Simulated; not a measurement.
Theory: DFT PBE, scalar-relativistic, plane waves, PAW. All cells share a 420 eV cutoff and Γ-centred k meshes spaced at most about 0.3 Å⁻¹ (about 0.25 or finer for metals, 2π included). Spin is collinear.

Each guess is relaxed in cell and atoms at zero pressure, on a coarse mesh first where it starts far from rest and then on a converged one. The steps can't lower the symmetry of the start, but it can rise. Energies are static (0 K, no zero-point motion).

Two unrelaxed guesses for CdAuC₄N₄:

Guess 1.

```xyz
10
Lattice="5.9865 0.0000 0.0000 0.0000 5.9865 0.0000 0.0000 0.0000 5.9865" Properties=species:S:1:pos:R:3 pbc="T T T"
Cd    2.9933    2.9933    2.9933
C     1.1068    1.1068    1.1068
C     1.1068    4.8797    4.8797
C     4.8797    1.1068    4.8797
C     4.8797    4.8797    1.1068
Au    0.0000    0.0000    0.0000
N     1.7823    1.7823    1.7823
N     1.7823    4.2043    4.2043
N     4.2043    1.7823    4.2043
N     4.2043    4.2043    1.7823
```

Guess 2.

```xyz
10
Lattice="5.9796 0.0000 0.0000 0.0000 5.9796 0.0000 0.0000 0.0000 5.9796" Properties=species:S:1:pos:R:3 pbc="T T T"
Cd    0.0000    0.0000    0.0000
C     1.1553    1.1553    1.1553
C     1.1553    4.8244    4.8244
C     4.8244    1.1553    4.8244
C     4.8244    4.8244    1.1553
Au    2.9898    2.9898    2.9898
N     1.8308    1.8308    1.8308
N     1.8308    4.1488    4.1488
N     4.1488    1.8308    4.1488
N     4.1488    4.1488    1.8308
```

Task: Where do they end, and which end is lower?

Result: Guess 1 ends lower, by 148 meV/atom. Guess 1: P-43m at 21.5 Å³/atom → P-43m at 24.8 Å³/atom; Guess 2: P-43m at 21.4 Å³/atom → P-43m at 26.0 Å³/atom. The shortest distance is 1.17 Å (C–N) in the end of guess 1 and 1.17 Å (C–N) in the end of guess 2. End of guess 1. Conventional cell: a = 6.285 Å. Cd is surrounded by 4 N at 2.18 Å; C is surrounded by 1 N at 1.17 Å and 1 Au at 2.09 Å; Au is surrounded by 4 C at 2.09 Å; N has 1 C at 1.17 Å and 1 Cd at 2.18 Å. End of guess 2. Conventional cell: a = 6.384 Å. Cd has 4 C at 2.22 Å; C has 1 N at 1.17 Å and 1 Cd at 2.22 Å; around Au lie 4 N at 2.14 Å; N is surrounded by 1 C at 1.17 Å and 1 Au at 2.14 Å.

Ends held by symmetry can be saddle points. Even the lowest of the cells shown lies +0.62 eV/atom against the elements. Spin–orbit coupling, which can matter for Au, is left out. Another magnetic order may lie lower. Some candidate types were left out of the draw beforehand, so a known form may be missing.
